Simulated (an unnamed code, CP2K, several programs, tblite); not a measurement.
AgTlS2 (ordering on wurtzite): methods side by side

AgTlS2, ordered on the wurtzite lattice (P3m1) with 8 atoms a cell, relaxed with r2SCAN in the unnamed code, was computed with several methods. The symmetry is P3m1 (No. 156, trigonal); a = 4.205 Å, c = 13.736 Å in the conventional setting, 26.29 Å³ an atom. Ag has 4 S at 2.46–2.56 Å; Tl has 4 S at 2.64–2.79 Å; Ag has 4 S at 2.44–2.68 Å; Tl has 4 S at 2.46–2.72 Å; S has 4 Ag at 2.44–2.46 Å; S has 4 Tl at 2.72–2.79 Å; S has 3 Tl at 2.64 Å and 1 Ag at 2.68 Å; S has 1 Tl at 2.46 Å and 3 Ag at 2.56 Å. Simulation only: spin-unpolarised, and no claim that this is the phase found in nature.

Space group P3m1 (No. 156). a = 4.205 Å, b = 4.205 Å, c = 13.736 Å, α = 90.00°, β = 90.00°, γ = 120.00°
```
atom  site  symmetry       x       y       z
  Ag    1b       3m.  0.3333  0.6667  0.0167
  Tl    1b       3m.  0.3333  0.6667  0.4862
  Ag    1c       3m.  0.6667  0.3333  0.2156
  Tl    1c       3m.  0.6667  0.3333  0.7782
   S    1b       3m.  0.3333  0.6667  0.1961
   S    1b       3m.  0.3333  0.6667  0.6894
   S    1c       3m.  0.6667  0.3333  0.4107
   S    1c       3m.  0.6667  0.3333  0.9572
```

Gaps and times are for a single point on this cell; volume and bulk modulus come from each method's own relaxation or energy curve at fixed shape, which is too stiff where a cell has free coordinates or axes. Times are rough, from shared hosts (Arm Neoverse V1), and each method has its own mesh and cell size. A double dagger marks a value from a curve with shape and coordinates held. A star marks a curve whose lowest point is an end point. GFN1-xTB (tblite), GFN2-xTB (tblite) treat a cluster of cells at its zone centre, which samples few k points: where these miss a band edge, the gap comes out too large for that reason alone. Gaps from k meshes are read at a limited set of points (mesh, symmetry points, PBE's band edges), so each method's own least gap may be somewhat smaller. xTB and the PM methods were fitted mostly to molecules, and can miss a solid's gap by electronvolts. Minimal bases can be far off for gaps. d marks a direct gap, i an indirect one (no mark: not told apart), a dash a value that wasn't computed or didn't pass its checks.

```
                          method              kind      gap (eV)  own volume (Å³/atom)  bulk modulus (GPa)  atoms computed  processor time
               GFN1-xTB (tblite)     tight binding             0                26.67‡                 61‡              72
               GFN2-xTB (tblite)     tight binding             0               29.05*‡                   –              72
light PBE (260 eV, its own mesh)  light plane-wave  overlap 0.45                     –                   –               8            11 s
                  PBE/SZV (CP2K)       small basis  overlap 0.42                27.47‡                 60‡               8
                             PBE         semilocal  overlap 0.46                 27.12                 45‡               8            43 s
                 PBE/DZVP (CP2K)       small basis  overlap 0.41                27.50‡                 43‡               8
                          r2SCAN         semilocal  overlap 0.48                 26.29                 52‡               8           110 s
```

Volumes against r2SCAN's: PBE +3.2 %.

Runs without a result: PM7 (MOPAC) (single point, out of time).

With PBE and r2SCAN the bands overlap or touch, or nearly. Semilocal functionals can close a real gap, so this doesn't show a metal; small gaps of other methods may in turn close between the points read or with spin-orbit coupling, and the solid may be a semimetal.

Spin-orbit coupling is left out; in compounds of Pb, Bi, Tl or Hg it can lower a gap by up to about 1 eV, split its edges or invert the bands.
